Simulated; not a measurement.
The calculation used DFT PBE, scalar-relativistic, plane waves, PAW. All cells share a 420 eV cutoff and Γ-centred k meshes spaced at most about 0.3 Å⁻¹ (about 0.25 or finer for metals, 2π included). No spin polarisation.

These are static total energies at zero pressure.

Question: Order these relaxed structures of LaNb4O by energy, lowest first, with the energy over the lowest of them.
A.

```
La Nb O
1.0
     3.72967    0.00000    0.00000
     0.00000    3.72967    0.00000
     0.00000    0.00000    9.41545
La Nb O
1 4 1
Direct
  0.50000 0.50000 0.00000
  0.00000 0.50000 0.63841
  0.50000 0.00000 0.63841
  0.00000 0.50000 0.36159
  0.50000 0.00000 0.36159
  0.00000 0.00000 0.00000
```

B.

```
La Nb O
1.0
     4.96424    0.00000    0.00000
    -2.48212    4.29916    0.00000
     0.00000    0.00000    5.38244
La Nb O
1 4 1
Direct
  0.00000 0.00000 0.00000
  0.33333 0.66667 0.25079
  0.66667 0.33333 0.74921
  0.33333 0.66667 0.74921
  0.66667 0.33333 0.25079
  0.00000 0.00000 0.50000
```

C.

```
La Nb O
1.0
     3.94816    0.00000    0.00000
     0.00000    3.94816    0.00000
     0.00000    0.00000    7.96162
La Nb O
1 4 1
Direct
  0.00000 0.00000 0.00000
  0.50000 0.00000 0.66556
  0.00000 0.50000 0.33444
  0.50000 0.00000 0.33444
  0.00000 0.50000 0.66556
  0.50000 0.50000 0.50000
```

D.

```
La Nb O
1.0
     0.00000    3.96872    3.96872
     3.96872    0.00000    3.96872
     3.96872    3.96872    0.00000
La Nb O
1 4 1
Direct
  0.00000 0.00000 0.00000
  0.37065 0.37065 0.37065
  0.88806 0.37065 0.37065
  0.37065 0.37065 0.88806
  0.37065 0.88806 0.37065
  0.75000 0.75000 0.75000
```

Answer: A (0 meV/atom), C (116 meV/atom), B (410 meV/atom), D (655 meV/atom). Forms: A P4/mmm; C P4/mmm; B P6/mmm; D F-43m. All come from invented guesses. Even the lowest of the cells shown lies +0.11 eV/atom against the elements.

A magnetic state wasn't ruled out in cells without spin, among them P4/mmm at 21.8 Å³/atom, P4/mmm at 20.7 Å³/atom, P6/mmm, F-43m. Cells relaxed within their symmetry can be saddle points. Some types were kept out of the candidates beforehand, so the set may lack a known form.
